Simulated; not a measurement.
Theory: DFT PBE, scalar-relativistic, plane waves, PAW. All cells share a 420 eV cutoff and Γ-centred k meshes spaced at most about 0.3 Å⁻¹ (2π included). No spin polarisation.

Temperature and zero-point effects are left out.

**Question.** Which of these relaxed structures of MgZn₂S₃ is the lowest in energy?
A.

```cif
data_structure
_symmetry_space_group_name_H-M 'P3m1'
_symmetry_Int_Tables_number 156
_cell_length_a 3.9061
_cell_length_b 3.9061
_cell_length_c 9.5901
_cell_angle_alpha 90.000
_cell_angle_beta 90.000
_cell_angle_gamma 120.000
_cell_volume 126.72
loop_
_atom_site_label
_atom_site_type_symbol
_atom_site_symmetry_multiplicity
_atom_site_Wyckoff_symbol
_atom_site_fract_x
_atom_site_fract_y
_atom_site_fract_z
_atom_site_occupancy
Mg1 Mg 1 a 0.00000 0.00000 0.99998 1
Zn1 Zn 1 c 0.66667 0.33333 0.33743 1
Zn2 Zn 1 b 0.33333 0.66667 0.66207 1
S1 S 1 c 0.66667 0.33333 0.09165 1
S2 S 1 b 0.33333 0.66667 0.41644 1
S3 S 1 a 0.00000 0.00000 0.74243 1
```

B.

```cif
data_structure
_symmetry_space_group_name_H-M 'I4/mmm'
_symmetry_Int_Tables_number 139
_cell_length_a 3.6425
_cell_length_b 3.6425
_cell_length_c 15.4340
_cell_angle_alpha 90.000
_cell_angle_beta 90.000
_cell_angle_gamma 90.000
_cell_volume 204.78
loop_
_atom_site_label
_atom_site_type_symbol
_atom_site_symmetry_multiplicity
_atom_site_Wyckoff_symbol
_atom_site_fract_x
_atom_site_fract_y
_atom_site_fract_z
_atom_site_occupancy
Mg1 Mg 2 a 0.00000 0.00000 0.00000 1
Zn1 Zn 4 e 0.50000 0.50000 0.16807 1
S1 S 4 e 0.00000 0.00000 0.16930 1
S2 S 2 b 0.50000 0.50000 0.00000 1
```

**Answer.** A. The other, B, lies 203 meV/atom higher. Forms: A P3m1; B I4/mmm. Counting S atoms around Mg and Zn (those within 1.25 times the shortest such distance or 1.15 times the sum of covalent radii, 1.27 where that leaves under three): A has Mg 4, Zn 4; B has Mg 6, Zn 6. Both come from invented guesses.

Cells relaxed within their symmetry can be saddle points. Some structure types and database cells were kept out of the candidates from the start, so a known form may be missing.
